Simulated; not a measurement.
Elements on the sites of an ideal fcc lattice, at a guessed lattice constant:

```yaml
crystal:
  lattice:
    - [-5.87621, 3.91748, 1.95874]
    - [5.87621, 3.91748, -1.95874]
    - [-1.95874, -3.91748, -5.87621]
  atoms:
    - { symbol: Cu, position: [0.55000, 0.85000, 0.90000] }
    - { symbol: Cu, position: [0.60000, 0.20000, 0.80000] }
    - { symbol: Cu, position: [0.35000, 0.45000, 0.30000] }
    - { symbol: Cu, position: [0.75000, 0.25000, 0.50000] }
    - { symbol: Cu, position: [0.80000, 0.60000, 0.40000] }
    - { symbol: Ru, position: [0.10000, 0.70000, 0.80000] }
    - { symbol: Ru, position: [0.15000, 0.05000, 0.70000] }
    - { symbol: Ru, position: [0.65000, 0.55000, 0.70000] }
    - { symbol: Ru, position: [0.70000, 0.90000, 0.60000] }
    - { symbol: Ru, position: [0.30000, 0.10000, 0.40000] }
    - { symbol: Ru, position: [0.40000, 0.80000, 0.20000] }
    - { symbol: Ru, position: [0.90000, 0.30000, 0.20000] }
    - { symbol: Au, position: [0.05000, 0.35000, 0.90000] }
    - { symbol: Au, position: [0.20000, 0.40000, 0.60000] }
    - { symbol: Au, position: [0.25000, 0.75000, 0.50000] }
    - { symbol: Au, position: [0.00000, 0.00000, 0.00000] }
    - { symbol: Au, position: [0.85000, 0.95000, 0.30000] }
    - { symbol: Au, position: [0.45000, 0.15000, 0.10000] }
    - { symbol: Au, position: [0.50000, 0.50000, 0.00000] }
    - { symbol: Au, position: [0.95000, 0.65000, 0.10000] }
```

Cell and atoms were relaxed without symmetry on coarser meshes and computed once more. These are results of DFT PBE, scalar-relativistic, plane waves, PAW, not measurements.

Plane waves to 420 eV, a k mesh through Γ of 6×6×6 on the computed 20-atom cell and Gaussian smearing (0.10 eV); no spin polarisation.

The relaxation ran on 2×2×2 (shifted) and then 4×4×4 k points with a smearing of 0.1 eV, from sites shaken by 0.02 Å.

Problem. What does the relaxation give?

Solution. A volume of 15.15 Å³/atom and no gap on the mesh. It lies 0.31 eV/atom above the elements' standard states (static lattices, no corrections for gases). The atoms leave their sites by 0.13 Å (root mean square) and 0.25 Å at most, and the cell stretches by up to 1.2 % at fixed volume.

```
Cu Ru Au
1.0
    -5.90723    3.90940    2.03090
     5.92026    3.89736   -1.96715
    -1.94762   -3.95348   -5.93802
Cu Ru Au
5 7 8
Direct
  0.55483 0.85204 0.90272
  0.60618 0.19067 0.80272
  0.34837 0.45209 0.30029
  0.75048 0.25939 0.50016
  0.79213 0.58287 0.38253
  0.07742 0.70430 0.78784
  0.12787 0.02435 0.68880
  0.65468 0.54506 0.66942
  0.69865 0.86857 0.58697
  0.33274 0.12179 0.43525
  0.40419 0.81997 0.22811
  0.89483 0.30169 0.19922
  0.04097 0.34417 0.89334
  0.20266 0.40983 0.59909
  0.25362 0.75946 0.51145
  0.99977 0.00895 0.01278
  0.84137 0.95524 0.30619
  0.45142 0.14021 0.09595
  0.49553 0.49149 0.99124
  0.94511 0.64379 0.09147
```

Spin-orbit coupling is left out, which matters for the bands of heavy elements.

Cost: 2 runs of about 12 core-minutes in all (earlier runs that led there not counted), on AMD EPYC 9R45 (Zen 5) (shared hosts).